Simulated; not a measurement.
**A trial form of GaRuC6N6**

Theory: DFT PBE, scalar-relativistic, plane waves, PAW. Cutoff 420 eV, Gaussian smearing, Γ-centred meshes. Cell and atoms relax first on a coarse mesh and then on a finer one. In between, the cell is made exact in the group found at 0.06 Å. In metals the finer mesh still leaves noise of several meV/atom or more. The steps can't lower the symmetry of their start. Collinear spin, starting moments Ru 1.0 μB.

The guess for GaRuC6N6 was made by a generator: cyanide-bridged rock-salt net of two metals, 0 guest cations a cell (Fm-3m, No. 225). Lengths were set from tabulated atomic sizes, so they are only a guess.

```cif
data_structure
_symmetry_space_group_name_H-M 'Fm-3m'
_symmetry_Int_Tables_number 225
_cell_length_a 10.1020
_cell_length_b 10.1020
_cell_length_c 10.1020
_cell_angle_alpha 90.000
_cell_angle_beta 90.000
_cell_angle_gamma 90.000
_cell_volume 1030.91
loop_
_atom_site_label
_atom_site_type_symbol
_atom_site_symmetry_multiplicity
_atom_site_Wyckoff_symbol
_atom_site_fract_x
_atom_site_fract_y
_atom_site_fract_z
_atom_site_occupancy
Ga1 Ga 4 a 0.00000 0.00000 0.00000 1
Ru1 Ru 4 b 0.50000 0.00000 0.00000 1
C1 C 24 e 0.18769 0.00000 0.00000 1
N1 N 24 e 0.30350 0.00000 0.00000 1
```

The zero of energy is the elements' standard structures at the same level (N₂ as a molecule); no fitted shifts are applied.

**Question.** Which structure results?

**Answer.** The symmetry stays Fm-3m (No. 225). The volume per atom grows by 15.5 %, from 18.4 to 21.3 Å³. The shortest distance stays 1.17 Å (C–N). The energy falls by about 0.18 eV/atom (the start's value is from the coarse mesh). Conventional cell: a = 10.599 Å. Around Ga lie 6 C at 2.13 Å; Ru has 6 N at 2.00 Å; C is surrounded by 1 N at 1.17 Å and 1 Ga at 2.13 Å; around N lie 1 C at 1.17 Å and 1 Ru at 2.00 Å.

```cif
data_structure
_symmetry_space_group_name_H-M 'P 1'
_symmetry_Int_Tables_number 1
_cell_length_a 7.4946
_cell_length_b 7.4946
_cell_length_c 7.4946
_cell_angle_alpha 60.000
_cell_angle_beta 60.000
_cell_angle_gamma 60.000
_cell_volume 297.66
loop_
_atom_site_label
_atom_site_type_symbol
_atom_site_fract_x
_atom_site_fract_y
_atom_site_fract_z
_atom_site_occupancy
Ga1 Ga 0.00000 0.00000 0.00000 1
Ru1 Ru 0.50000 0.50000 0.50000 1
C1 C 0.79859 0.20141 0.20141 1
C2 C 0.20141 0.79859 0.20141 1
C3 C 0.20141 0.20141 0.79859 1
C4 C 0.20141 0.79859 0.79859 1
C5 C 0.79859 0.20141 0.79859 1
C6 C 0.79859 0.79859 0.20141 1
N1 N 0.68853 0.31147 0.31147 1
N2 N 0.31147 0.68853 0.31147 1
N3 N 0.31147 0.31147 0.68853 1
N4 N 0.31147 0.68853 0.68853 1
N5 N 0.68853 0.31147 0.68853 1
N6 N 0.68853 0.68853 0.31147 1
```

**Question.** Give its energy and gap.

**Answer.** The energy over the elements is +0.47 eV/atom, the gap on the 6×6×6 mesh of the 14-atom cell is 0 eV (a metal) and the net moment per atom is 0.07 μB. The moment by site is Ru 0.5 μB.

It can't be a ground state, since the elements alone are lower.

The last run used collinear spin and Gaussian smearing of 0.10 eV. The reference form of C is held partly by dispersion forces, which this level lacks. The magnetic state reached may not be the lowest. Symmetry constrained the relaxation, so the result can be a saddle point. In all, the 3 runs took 5.2 min on 1 thread of Arm Neoverse V2, on a shared host. Site moments count only spheres around the atoms; the net moment includes the space between them.
